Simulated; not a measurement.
Slab of hcp Cu (10-10), 6 layers

The slab is cut from the hcp crystal, which needn't be the stable phase, as relaxed on PAW files (11.97 Å³/atom), with 16 Å of vacuum and a dipole correction:

```
Cu
1.0
     2.55899    0.00000    0.00000
     0.00000    4.22115    0.00000
     0.00000    0.00000   21.17100
Cu
6
Direct
  0.25000 0.75000 0.37787
  0.75000 0.25000 0.41277
  0.75000 0.75000 0.48255
  0.25000 0.25000 0.51745
  0.25000 0.75000 0.58723
  0.75000 0.25000 0.62213
```

Computed with an electronic-structure code; functional PBE, scalar-relativistic. Settings: a Γ-centred 14×9×1 k mesh, Fermi–Dirac smearing of 0.08 eV, no spin polarisation. Methods: LAPW: all electrons, basis error target 1 meV/atom; PAW: frozen-core files, cutoff 420 eV.

The bulk energy comes from a cell in the slab's orientation on a 14×9×8 mesh. The surface energy is (E(slab) − N·E(bulk))/2A at zero smearing, the mean of both faces; thin slabs carry quantum-size effects.

The cell is 1×1, so reconstructions are forbidden.

Q: As cut, the LAPW slab lies 1.877 eV above 6 atoms of bulk. What surface energy is that?

A: Over two faces of 10.80 Å² it is 86.9 meV/Å², and times 16.02 J/m² per eV/Å² that gives γ = 1.392 J/m².

Q: What do relaxation and the other method give, and what work function comes out?

A: 

| method | γ as cut (J/m²) | γ relaxed (J/m²) | Φ as cut (eV) | Φ relaxed (eV) |
| --- | --- | --- | --- | --- |
| LAPW | 1.392 | 1.362 | 4.57 | 4.63 |
| PAW | 1.391 | 1.361 | 4.57 | 4.63 |

Q: How do the spacings between the planes relax?

A: From the bottom face up: d12 -19.5 % of 0.739 Å, d23 +4.2 % of 1.477 Å, d34 -5.6 % of 0.739 Å, d45 +4.2 % of 1.477 Å, d56 -19.5 % of 0.739 Å.

Q: In the relaxed 1×1 cell, replace the outer, then the middle Cu by Zn, which changes a whole layer. What shift does this Z+1 picture give?

A: E(outer) − E(middle) = -0.26 eV by LAPW and -0.25 eV by PAW; a positive value puts the surface line at higher binding energy.

Cost: 10 timed runs behind this (inputs of 4 to 6 atoms) took 9.7 s to 6.9 min of wall time each (median 3 min), on 2 threads of AMD EPYC 7R43 (Zen 3). Launch command: `dft run input.yaml --threads 2 --pin off --max-ram 4096MiB --backend cpu --events-out ev --progress --plain --runs-dir out`. The hosts were shared, and the program was a development build.
